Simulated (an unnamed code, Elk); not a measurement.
## Core holes on Bi in elemental Bi

```yaml
crystal:
  lattice:
    - [2.29185, -1.32320, 4.04893]
    - [0.00000, 2.64640, 4.04893]
    - [-2.29185, -1.32320, 4.04893]
  atoms:
    - { symbol: Bi, position: [0.23200, 0.23200, 0.23200] }
    - { symbol: Bi, position: [0.76800, 0.76800, 0.76800] }
```

The cell is a prototype at a set volume, not relaxed; it needn't be the stable phase.

All numbers are PBE results (scalar-relativistic) from Elk 11.2.3 (with local patches), with a Γ-centred 7×7×7 k mesh, Fermi–Dirac smearing of 0.082 eV, R·Kmax = 7, lmax = 8, sphere radii Bi 2.76 bohr, no spin polarisation. Methods: all-electron APW+lo with Dirac cores.

Spin–orbit coupling is left out of the bands (the Dirac cores keep it), which matters for the heavy atoms. The Elk basis is close to the shipped one, so empty levels can be off by a tenth of an eV or more.

Part or all of an electron is taken from a core state of atom 1 (Bi) and put into the lowest empty bands, so the cell stays neutral. The hole repeats at 4.6 Å and is shared by both spins, which makes its energy higher than that of a spin-polarised hole, most of all for deep s shells.

```json
{"hole": "0.50 in 4d5/2", "ground-state level below the valence top (eV)": "414.67", "ΔE per electron (eV)": "420.33", "level below the new Fermi level (eV)": "425.48", "valence charge drawn into the sphere (e)": "?"}
{"hole": "1.00 in 4d5/2", "ground-state level below the valence top (eV)": "414.67", "ΔE per electron (eV)": "425.44", "level below the new Fermi level (eV)": "435.74", "valence charge drawn into the sphere (e)": "0.878"}
{"hole": "1.00 in 4d3/2", "ground-state level below the valence top (eV)": "438.56", "ΔE per electron (eV)": "?", "level below the new Fermi level (eV)": "460.26", "valence charge drawn into the sphere (e)": "0.878"}
```

Give the missing entry: row "1.00 in 4d3/2", column "ΔE per electron (eV)".

449.64.

What belongs in the row "0.50 in 4d5/2", column "valence charge drawn into the sphere (e)"?

0.438.

What spin–orbit splitting do the two whole holes give?

24.20 eV, against 23.89 eV between the ground-state levels.

What does the unnamed code give on PAW files with a hole dataset, in the same cell and mesh (cutoff 420 eV, files made under PBE, valence without spin)?

4f 157.60 eV, 3d 2606.94 eV, 2p 14186.47 eV, 4d 434.74 eV. For p, d and f shells these are weighted means of the spin–orbit lines, which lie above the line of higher j. The two programs treat the hole's spin and the core's relativity in different ways, so their absolute values needn't agree.

Wall times with 2 atoms in the input: unnamed code (2 runs), 13 to 28 s each. They ran on one thread of Intel Xeon Platinum 8259CL (Skylake/Cascade Lake). The hosts were shared with other jobs. The unnamed code was a development build.
